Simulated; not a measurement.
## ZrAs: start and end of a relaxation

The guess for ZrAs was made by a generator: close-packed anion layers stacked AB, with sites between them filled layer by layer (P6_3/mmc, No. 194) (elements of the layers in order: As As). The dimensions are guesses.

POSCAR.start

```
Zr As
1.0
     3.87750    0.00000    0.00000
    -1.93875    3.35801    0.00000
     0.00000    0.00000    6.38853
Zr As
2 2
Direct
  0.00000 0.00000 0.00000
  0.00000 0.00000 0.50000
  0.33333 0.66667 0.75000
  0.66667 0.33333 0.25000
```

Method: DFT PBE, scalar-relativistic, plane waves, PAW. Cutoff 420 eV, Gaussian smearing, Γ-centred meshes. Cell and atoms relax on a converged mesh. In metals the finer mesh still leaves noise of several meV/atom or more. The steps can't lower the symmetry of their start. No spin polarisation in the relaxation; trial moments died out in a coarse test.

POSCAR.end

```
Zr As
1.0
     3.81449    0.00000    0.00000
    -1.90724    3.30344    0.00000
     0.00000    0.00000    6.66459
Zr As
2 2
Direct
  0.00000 0.00000 0.00000
  0.00000 0.00000 0.50000
  0.33333 0.66667 0.75000
  0.66667 0.33333 0.25000
```

The symmetry stays P6_3/mmc (No. 194). The end has the nickel arsenide type. The volume per atom grows by 1.0 %, from 20.8 to 21.0 Å³. The shortest distance goes from 2.75 Å (Zr–As) to 2.76 Å (Zr–As).

```yaml
Volume_per_atom: 20.99 Å³
Density: 6.57 g/cm³
Formation_energy: −1.10 eV/atom
Gap_on_the_12×12×8_mesh_of_the_4-atom_cell: 0 eV (a metal)
```

Energies over the elements count from the elements' standard structures at the same level, with no fitted energy shifts. It lies below the elements, which doesn't yet make it stable against other compounds or structures.

The last run used Gaussian smearing of 0.10 eV. The reference form of As is held partly by dispersion forces, which this level lacks. A later test with randomly moved atoms came back to the same energy, though modes that don't fit the test's cell weren't probed. In all, the 2 runs took 97 s on 1 thread of Arm Neoverse V1, with other jobs on the host.
